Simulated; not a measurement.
## Two states of CoPbF$_{6}$

```
CELL_PARAMETERS angstrom
2.56885 -4.56671 -0.01011
-2.65431 1.48324 4.59034
-2.68300 -4.63261 0.04338
ATOMIC_POSITIONS crystal
Co 0.96011 0.98792 0.00000
Pb 0.00315 0.51248 0.51238
F 0.18845 0.75369 0.70017
F 0.56321 0.81217 0.06357
F 0.87689 0.77202 0.36656
F 0.80803 0.19336 0.24260
F 0.47113 0.21876 0.87122
F 0.13992 0.21466 0.62041
```

The numbers come from plane-wave PAW DFT: PBE, 420 eV, 5×4×4 (shifted by 0.5, 0, 0.5 steps) k points, fermi-dirac occupations (width 0.0428 eV). Nothing was relaxed.

State A: no moments (no spin polarisation). State B: Co1 up (collinear spin).

Task: Which state is lower, and how do they differ?

Result: State B is lower by 45.9 meV an atom at zero smearing; in free energy at this smearing B lies -44.4 meV an atom from A.

| state | free energy (meV/atom) | largest moment in a small sphere (μB) | net moment (μB/cell) | gap on mesh (eV) | pressure (GPa) | largest force (eV/Å) |
| --- | --- | --- | --- | --- | --- | --- |
| A | 44.4 | 0.00 | 0.00 | metal | 10.8 | 5.85 |
| B | 0.0 | 2.45 | 3.08 | metal | 14.9 | 5.80 |

Origin: a cell with some sites substituted, so it need not be a known compound. Caveats: semilocal functionals often miss the gap of such magnets; the k mesh is coarse if the cell is a metal; atoms or cell far from equilibrium; odd electron count without spin polarisation, so a magnetic state may lie lower; the Fermi level lies in a narrow band between gaps, which spin or distortion may split.

Timing: of two timed runs behind this (inputs of 8 atoms), the shorter took 32 s of wall time and the longer 91 s, on one thread (processor not recorded). The program was a development build.
